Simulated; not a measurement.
**GdAlPd with different potentials**

System: GdAlPd, a cell derived from the structure in space group 189 by a strain and random displacements, 9 atoms in the cell.

```xyz
9
Lattice="0.0371 0.0063 4.1510 7.1670 -0.0209 0.0630 -3.6016 6.2168 -0.0222" Properties=species:S:1:pos:R:3 pbc="T T T"
Gd   -0.4625    1.4390    1.0945
Gd    3.1882    0.3235    1.1622
Gd    2.2399    4.0462    1.0581
Al    4.4163    2.5679    3.1914
Al   -0.2207    4.0415    3.1653
Al   -2.7886    5.4406    3.1060
Pd    1.6347    1.8565    3.0912
Pd    1.6957    6.0929    3.2649
Pd   -1.9745    3.9811    1.0811
```

All runs use PBE; k-mesh 3×2×2 Γ-centred; Fermi–Dirac smearing of 0.15 eV; starting moments Gd1 7, Gd2 7, Gd3 7 μB; no spin–orbit coupling. The program's pressures include its basis correction.

```csv
run,pressure (GPa),Fy on Gd3 (eV/Å),net moment (μB)
"built-in PAW hard set, 700 eV",0.54,-0.520,21.53
"unnamed code hand-made PAW, 900 eV",0.54,-0.520,21.53
"built-in PAW soft set 1, 420 eV",0.54,-0.520,21.53
```

Task: What does the all-electron calculation give for these quantities?

Result: all-electron LAPW, inner shells by Dirac's equation: pressure 0.54 GPa, Fy on Gd3 -0.520 eV/Å, net moment 21.53 μB. All forces:

```
atom  Fx (eV/Å)  Fy (eV/Å)  Fz (eV/Å)  moment (μB)
 Gd1      0.265      0.016     -0.111         7.00
 Gd2     -0.289      0.367     -0.252         7.00
 Gd3     -0.070     -0.520      0.278         7.00
 Al4     -0.230     -0.308      0.143         0.00
 Al5      0.054     -0.165     -0.021         0.00
 Al6      0.047      0.260      0.208         0.00
 Pd7      0.118      0.255      0.384         0.02
 Pd8     -0.122     -0.015     -0.447         0.03
 Pd9      0.226      0.109     -0.183         0.03
```
Site moments are counted near each atom and needn't add up to the net moment.

The k-mesh is coarse, so these values belong to this mesh and can lie far from the converged ones. With an open f shell the self-consistent state may not be the lowest one.
